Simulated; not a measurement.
**CsMgAsH12O10: Electrostatic potentials at the O nuclei**

Cell: a computed structure from the Materials Project (it need not be an observed phase), its atoms then relaxed with PBE in this cell.

```cif
data_CsMgAsH12O10
_symmetry_space_group_name_H-M 'F-43m'
_symmetry_Int_Tables_number 216
_cell_length_a 10.1317
_cell_length_b 10.1317
_cell_length_c 10.1317
_cell_angle_alpha 90.000
_cell_angle_beta 90.000
_cell_angle_gamma 90.000
loop_
_atom_site_label
_atom_site_type_symbol
_atom_site_symmetry_multiplicity
_atom_site_Wyckoff_symbol
_atom_site_fract_x
_atom_site_fract_y
_atom_site_fract_z
Cs Cs 4 c 0.7500 0.2500 0.7500
Mg Mg 4 a 0.0000 0.0000 0.0000
H H 48 h 0.4430 0.2623 0.5570
As As 4 d 0.2500 0.7500 0.2500
O16 O 24 f 0.5000 0.2051 0.5000
O22 O 16 e 0.6525 0.3475 0.3475
```

One atom of each set is listed; the run and its k-mesh use a cell of 25 atoms with edges of 7.16, 7.16, 7.16 Å.

Computed with an electronic-structure code: DFT, PBE, plane waves and PAW, with spin–orbit coupling, 420 eV cutoff, Γ-centred 4×4×4 k-points, Fermi–Dirac smearing 0.02 eV.

The potential at a nucleus is that of all electrons and the other nuclei. A higher potential binds the core electrons more strongly, so differences between sites of one element are the initial-state part of core-level shifts.

(1) Rank the O sites by the potential at the nucleus, lowest first, and give each against the lowest.
A. O16: 2 H at 1.00 Å, 1 Mg at 2.08 Å
B. O22: 1 As at 1.71 Å; also 3 H at 1.62 Å

Answers

(1) B (0.00 V), A (0.29 V).

The run behind this (25 atoms in its input) took 2.8 min of wall time on one thread of Intel Xeon Platinum 8259CL (Skylake/Cascade Lake). Command: `dft run input.yaml --threads 1 --pin off --max-ram 2560MiB --backend cpu --events-out ev --progress --plain --runs-dir out`. The host was shared, so the time is rough. The program was a development build.
